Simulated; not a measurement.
This log comes from an electronic-structure code, run on SnSe2 (1T monolayer). It starts from the r2SCAN minimum.

The cell given to it:
```
Sn Se
1.0
     3.83519    0.00000    0.00000
    -1.91760    3.32137    0.00000
     0.00000    0.00000   30.06503
Sn Se
1 2
Direct
  0.00000 0.00000 0.29935
  0.33333 0.66667 0.35169
  0.66667 0.33333 0.24701
```
Periodic in the plane only; c spans the vacuum.

What the program printed (shortened):
```
Pseudopotential: Sn, paw, valence charge 14, recommended cutoff 420 eV (normal)
Pseudopotential: Se, paw, valence charge 16, recommended cutoff 420 eV (normal)
Functional definition: HSE06
Crystal: 3 atoms, lattice volume = 382.972 Å³
Basis set: ecut = 420 eV, 7493 PW (Γ)
Bands: 28, of which v1, the nominal top of the filled ones, is band 23 counted from 1 (22 counted from 0)
Symmetry: 12 space group operations
Space group: P-3m1 (ITA 164)
k-points: 7 of 36
preconditioner: auto → none  [insulator: Δε(μ)=1.487 eV  σ=0.020 eV  ℏωp=7.6 eV]
Exchange kernel: α = 0.2500, screened, ω = 0.2079 Å⁻¹, Wigner–Seitz truncation, v(0) = 1046.6541 eV·Å³, q-mesh 6×6×1
relax step 1: F+E_penalty+E_count = -16970.49954096 eV  max|allowed force component| = 1.613e-1 eV/Å  Δτ_max = 0.0000 Å  P = -0.469 N/m  Ω = 382.972 Å³
relax step 2: F+E_penalty+E_count = -16970.48704938 eV  max|allowed force component| = 4.015e-1 eV/Å  Δτ_max = 0.0533 Å  P = +0.496 N/m  Ω = 382.893 Å³  (rejected)
relax step 3: F+E_penalty+E_count = -16970.50250616 eV  max|allowed force component| = 4.371e-3 eV/Å  Δτ_max = 0.0132 Å  P = -0.086 N/m  Ω = 381.769 Å³
relax step 4: F+E_penalty+E_count = -16970.50259314 eV  max|allowed force component| = 1.960e-3 eV/Å  Δτ_max = 0.0003 Å  P = -0.017 N/m  Ω = 381.232 Å³
relax step 5: F+E_penalty+E_count = -16970.50248798 eV  max|allowed force component| = 2.031e-3 eV/Å  Δτ_max = 0.0000 Å  P = -0.016 N/m  Ω = 381.232 Å³  (SCF on a basis re-selected at this cell)
Free energy (F): -16970.502488 eV
Fermi energy:    -5.820207 eV
--- Per-component energies (eV) ---
  E_band       = -1628.841208
  E_kinetic    = 422.227907
  E_local      = -95119.338369
  E_nonlocal   = -1224.321125
  E_hartree    = 47317.111274
  E_xc         = -466.314994
  E_vxc        = -232.478539
  E_exx        = -172.999547
  E_paw        = -7918.625974
  E_vpaw       = 236.846645
  E_ewald      = 40193.642648
  E_core_change = -1.883087
--- Forces (eV/Å), atoms counted from 1 ---
  atom   1  Sn      0.00000      0.00000      0.00000
  atom   2  Se      0.00000      0.00000      0.00203
  atom   3  Se      0.00000      0.00000    -0.00203
--- 2D stress c σ (N/m, compression-positive) ---
       -0.016098       0.000000       0.000000
        0.000000      -0.016098       0.000000
        0.000000       0.000000       0.000000
  P = ½ c Tr σ = -0.0161 N/m
--- Relaxed structure (4 steps of the walk, 3 accepted, 1 SCFs on fresh bases) ---
  F+E_penalty+E_count = -16970.50248798 eV   max|allowed force component| = 2.031e-3 eV/Å
  cell:  # Å, volume = 381.2316 Å³
    - [3.826470, 0.000000, 0.000000]
    - [-1.913235, 3.313820, 0.000000]
    - [0.000000, 0.000000, 30.065027]
  atoms:
    - { symbol: Sn, position: [0.000000, 0.000000, 0.299351] }
    - { symbol: Se, position: [0.333333, 0.666667, 0.351263] }
    - { symbol: Se, position: [0.666667, 0.333333, 0.247439] }
```

Question: Reconstruct the input.

Answer:
```yaml
crystal:
  # lattice and atoms as above
  periodic: [true, true, false]
kpoints:
  mp_grid: { grid: [6, 6, 1] }
hamiltonian:
  xc: hse06
scf:
  occupations: { method: fermi_dirac, width: 0.02 }
relax:
  f_tol: 0.005
  cell: {}
```
The term E_exx shows exact exchange. A stress in N/m and a mesh with one point along c mark a sheet. Keys that only write grids to files are left aside. Keys that aren't typed take their defaults; thresholds and the kind of smearing can't be read off these lines.

Wall time 3.2 min on 1 × NVIDIA H100 80GB HBM3 with 2 threads of AMD EPYC 7R13 Processor (Zen 3) (shared host), load about 1.6 per core; peak host memory 3.8 GiB.

These are computed values for a spin-unpolarised cell that may be hypothetical; none is a measurement.
